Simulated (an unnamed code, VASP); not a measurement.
Two plane-wave programs on BeH2

```
CELL_PARAMETERS angstrom
-2.99158 2.99158 2.99158
2.99158 -2.99158 2.99158
2.99158 2.99158 -2.99158
ATOMIC_POSITIONS crystal
Be 0.50000 0.00000 0.50000
Be 0.50000 0.50000 0.00000
Be 0.00000 0.50000 0.50000
H 0.50000 0.75000 0.25000
H 0.50000 0.25000 0.75000
H 0.25000 0.75000 0.50000
H 0.75000 0.25000 0.50000
H 0.25000 0.50000 0.75000
H 0.75000 0.50000 0.25000
```

Alike in both runs: functional PBE; k mesh 10 × 10 × 10; occupations gaussian, width 0.1 eV; no spin polarisation.

The unnamed code relaxed the structure, and its values are those at the end. VASP's run is a single point on that final structure, the one shown.

|  | VASP | unnamed code |
| --- | --- | --- |
| version | VASP 6.6.1 | unnamed code |
| potentials or method | VASP PAW PBE potentials, release 64 (Be, H) | scalar-relativistic, plane waves, PAW |
| plane-wave cutoff (eV) | 520 | 420 |
| valence electrons in the cell | 12 | 12 |

|  | VASP | unnamed code | unnamed code less VASP |
| --- | --- | --- | --- |
| gap on the k mesh at the Fermi level (eV) | none | none | - |
| pressure (GPa) | -0.1 | 0.0 | +0.07 |

A gap of «none» marks a metal or a gap that the smearing closes. The functional is the same, so the differences come from potentials, cutoffs and numerics.

How long it took:

- unnamed code: 17 s of wall time on 1 thread of an Arm Neoverse V2, started by `dft run input.yaml --threads 1 --pin off --max-ram 2048MiB --backend cpu --events-out ev --progress --plain --runs-dir out`.

Each run was timed once on a shared host, so it is rough. The unnamed code's time covers its whole relaxation, of 4 steps. The unnamed code was a development build.
